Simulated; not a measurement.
## Se started on an As site in zincblende GaAs, 64 atoms, charge +2

Theory: DFT, PBEsol, PAW, plane waves.

Command:

```sh
dft run in.yaml --threads 8 --pin off --max-ram 118750MiB --runs-dir r --events-out ev --progress --plain --backend cuda --devices 0,
```

The input less its lattice and atoms (starting moments on atoms near the defect: 1 μB in all):

```yaml
crystal:
  symmetry: { detect: false }
kpoints:
  mp_grid: { grid: [1, 1, 1], shift: [0.25, 0.25, 0.25] }
hamiltonian:
  xc: pbesol
total_charge: 2
magnetization:
  spin_polarized: true
scf:
  occupations: { method: fermi_dirac, width: 0.01 }
relax:
  f_tol: 0.03
  max_steps: 80
  escape_saddle: false
  adjacent_minimum: "off"
output:
  forces: true
  eigenvalues: true
  populations: true
  charged_corrections: { epsilon: 12.9 }
```

Start:

```
Ga As Se
1.0
    11.32000    0.00000    0.00000
     0.00000   11.32000    0.00000
     0.00000    0.00000   11.32000
Ga As Se
32 31 1
Direct
  0.00085 0.99809 0.00067
  0.00189 0.99769 0.50139
  0.00075 0.50121 0.00123
  0.00032 0.49932 0.49913
  0.50172 0.00033 0.00022
  0.49939 0.00011 0.49966
  0.49995 0.50016 0.99974
  0.49842 0.50149 0.50109
  0.24859 0.25085 0.99794
  0.25109 0.24752 0.49891
  0.25032 0.75114 0.00063
  0.24766 0.74963 0.49831
  0.75075 0.25266 0.99856
  0.75205 0.24710 0.50135
  0.74931 0.74932 0.99706
  0.74952 0.75025 0.50483
  0.25130 0.99937 0.24786
  0.24731 0.99755 0.75205
  0.25072 0.50191 0.25080
  0.25300 0.49773 0.74922
  0.75473 0.00357 0.24881
  0.74817 0.00305 0.74870
  0.74826 0.49948 0.25136
  0.74927 0.49567 0.74995
  0.00056 0.24832 0.24828
  0.99785 0.25129 0.75207
  0.99609 0.74928 0.25220
  0.00107 0.75005 0.74854
  0.50183 0.24957 0.25066
  0.49957 0.24978 0.74736
  0.49417 0.75040 0.24996
  0.50044 0.74834 0.75047
  0.12689 0.12828 0.12541
  0.12422 0.12619 0.62672
  0.12369 0.62330 0.12604
  0.12403 0.62576 0.62264
  0.62395 0.12607 0.12373
  0.62582 0.12776 0.62462
  0.61969 0.62818 0.12535
  0.37195 0.37357 0.12626
  0.37592 0.37725 0.62792
  0.37466 0.87437 0.12562
  0.37646 0.87678 0.62607
  0.87670 0.37707 0.12571
  0.87504 0.37700 0.62458
  0.87348 0.87584 0.12436
  0.87341 0.87515 0.62610
  0.37375 0.12395 0.37747
  0.37848 0.12328 0.87452
  0.37503 0.62468 0.37533
  0.37208 0.62641 0.87566
  0.87407 0.12757 0.37674
  0.87572 0.12577 0.87150
  0.87391 0.62608 0.37593
  0.87753 0.62325 0.87484
  0.12476 0.37626 0.37438
  0.12451 0.37677 0.87314
  0.12382 0.87506 0.37277
  0.12451 0.87404 0.87653
  0.62345 0.37697 0.37868
  0.62450 0.37290 0.87682
  0.62332 0.87892 0.37416
  0.62459 0.87300 0.87424
  0.62894 0.62344 0.62433
```

Steps:

| step | energy less the first (eV) | largest force component (eV/Å) |
| --- | --- | --- |
| start | 0.000 | 1.124 |
| 1 | -0.517 | 0.197 |
| 2 | -0.545 | 0.069 |
| 3 | -0.547 | 0.061 |
| 4 | -0.549 | 0.005 |

A structure on the way, about -0.52 eV from the start:

```xyz
64
Lattice="11.3200 0.0000 0.0000 0.0000 11.3200 0.0000 0.0000 0.0000 11.3200" Properties=species:S:1:pos:R:3 pbc="T T T"
Ga    0.0093   11.3098    0.0155
Ga    0.0187   11.3134    5.6601
Ga    0.0048    5.6686    0.0137
Ga    0.0134    5.6585    5.6606
Ga    5.6568    0.0226    0.0063
Ga    5.6587   11.3142    5.6433
Ga    5.6696    5.6673    0.0242
Ga    5.6125    5.6060    5.5999
Ga    2.8234    2.8350    0.0045
Ga    2.8283    2.8135    5.6375
Ga    2.8422    8.5023   11.3183
Ga    2.8055    8.4899    5.6534
Ga    8.4881    2.8562   11.3091
Ga    8.5073    2.7952    5.6592
Ga    8.4949    8.5052    0.0122
Ga    8.5268    8.5381    5.6439
Ga    2.8290    0.0101    2.8168
Ga    2.8300   11.3133    8.5016
Ga    2.8318    5.6544    2.8319
Ga    2.8235    5.6386    8.4906
Ga    8.5071    0.0009    2.8399
Ga    8.4926    0.0409    8.4967
Ga    8.4912    5.6564    2.8243
Ga    8.5366    5.6066    8.5325
Ga    0.0073    2.8276    2.8220
Ga   11.3065    2.8275    8.5153
Ga   11.3025    8.4899    2.8519
Ga    0.0182    8.4904    8.4948
Ga    5.6570    2.8284    2.8168
Ga    5.6531    2.8133    8.4847
Ga    5.6515    8.4932    2.8121
Ga    5.6066    8.5595    8.5525
As    1.4056    1.4237    1.4105
As    1.4094    1.4225    7.0873
As    1.4119    7.0892    1.4202
As    1.4107    7.0754    7.0750
As    7.0864    1.4213    1.4144
As    7.0625    1.4179    7.0628
As    7.0780    7.0832    1.4179
As    4.2320    4.2498    1.4082
As    4.2324    4.2409    7.0905
As    4.2379    9.9170    1.4169
As    4.2290    9.9074    7.0451
As    9.9013    4.2478    1.4131
As    9.9055    4.2385    7.0549
As    9.9028    9.9126    1.4244
As    9.9031    9.9219    7.1031
As    4.2400    1.4138    4.2406
As    4.2296    1.4204    9.9100
As    4.2330    7.0980    4.2344
As    4.2313    7.0506    9.9039
As    9.9119    1.4149    4.2396
As    9.9055    1.4195    9.9271
As    9.8908    7.0632    4.2502
As    9.9037    7.0978    9.9196
As    1.4033    4.2477    4.2452
As    1.4026    4.2430    9.9120
As    1.4092    9.9138    4.2288
As    1.4141    9.9096    9.9114
As    7.0919    4.2262    4.2342
As    7.0424    4.2508    9.9040
As    7.0549    9.8950    4.2411
As    7.0955    9.9297    9.9172
Se    7.0663    7.0784    7.0714
```

End:

```xyz
64
Lattice="11.3200 0.0000 0.0000 0.0000 11.3200 0.0000 0.0000 0.0000 11.3200" Properties=species:S:1:pos:R:3 pbc="T T T"
Ga    0.0049    0.0052    0.0065
Ga    0.0030    0.0047    5.6565
Ga    0.0035    5.6565    0.0049
Ga    0.0085    5.6621    5.6628
Ga    5.6552    0.0049    0.0053
Ga    5.6594    0.0116    5.6611
Ga    5.6602    5.6611    0.0116
Ga    5.6037    5.6054    5.6049
Ga    2.8276    2.8302    0.0024
Ga    2.8257    2.8283    5.6545
Ga    2.8322    8.4946    0.0054
Ga    2.8190    8.4906    5.6632
Ga    8.4920    2.8323    0.0054
Ga    8.4893    2.8208    5.6634
Ga    8.4954    8.4960    0.0205
Ga    8.5451    8.5514    5.6105
Ga    2.8279    0.0028    2.8302
Ga    2.8321    0.0056    8.4949
Ga    2.8266    5.6534    2.8292
Ga    2.8191    5.6628    8.4907
Ga    8.4924    0.0056    2.8337
Ga    8.4961    0.0200    8.4965
Ga    8.4897    5.6626    2.8203
Ga    8.5478    5.6093    8.5523
Ga    0.0004    2.8302    2.8300
Ga    0.0022    2.8333    8.4950
Ga    0.0019    8.4949    2.8352
Ga    0.0181    8.4961    8.4963
Ga    5.6511    2.8274    2.8281
Ga    5.6613    2.8208    8.4913
Ga    5.6611    8.4913    2.8209
Ga    5.6070    8.5523    8.5509
As    1.4107    1.4185    1.4158
As    1.4082    1.4163    7.0764
As    1.4081    7.0785    1.4143
As    1.4075    7.0764    7.0737
As    7.0710    1.4164    1.4146
As    7.0683    1.4148    7.0735
As    7.0684    7.0764    1.4125
As    4.2365    4.2451    1.4115
As    4.2314    4.2392    7.0864
As    4.2387    9.9080    1.4149
As    4.2341    9.9100    7.0595
As    9.9003    4.2461    1.4145
As    9.9022    4.2412    7.0602
As    9.9045    9.9124    1.4197
As    9.9078    9.9151    7.0953
As    4.2362    1.4148    4.2426
As    4.2388    1.4179    9.9055
As    4.2314    7.0897    4.2366
As    4.2346    7.0615    9.9070
As    9.9004    1.4180    4.2438
As    9.9050    1.4213    9.9106
As    9.9009    7.0618    4.2401
As    9.9083    7.0986    9.9131
As    1.4051    4.2454    4.2426
As    1.4100    4.2466    9.9047
As    1.4101    9.9079    4.2439
As    1.4146    9.9116    9.9091
As    7.0815    4.2389    4.2360
As    7.0551    4.2403    9.9084
As    7.0548    9.9108    4.2383
As    7.0914    9.9155    9.9129
Se    7.0633    7.0698    7.0685
```

The run converged.

Time: 16 s of wall time on one NVIDIA GB300 with 8 processor threads, on a host shared with other runs; peak host memory 2.5 GiB.

How much energy did the relaxation gain, and which atom moved most?

0.55 eV in 4 steps, from a start with small random displacements; atom 16 (Ga) moved 0.13 Å, the median atom 0.03 Å (drift of the whole cell removed).

The moment started at 1 μB and ended at 0.5 μB; no other spin state is shown. The one k point has no symmetry partners, which can distort the end along one axis.
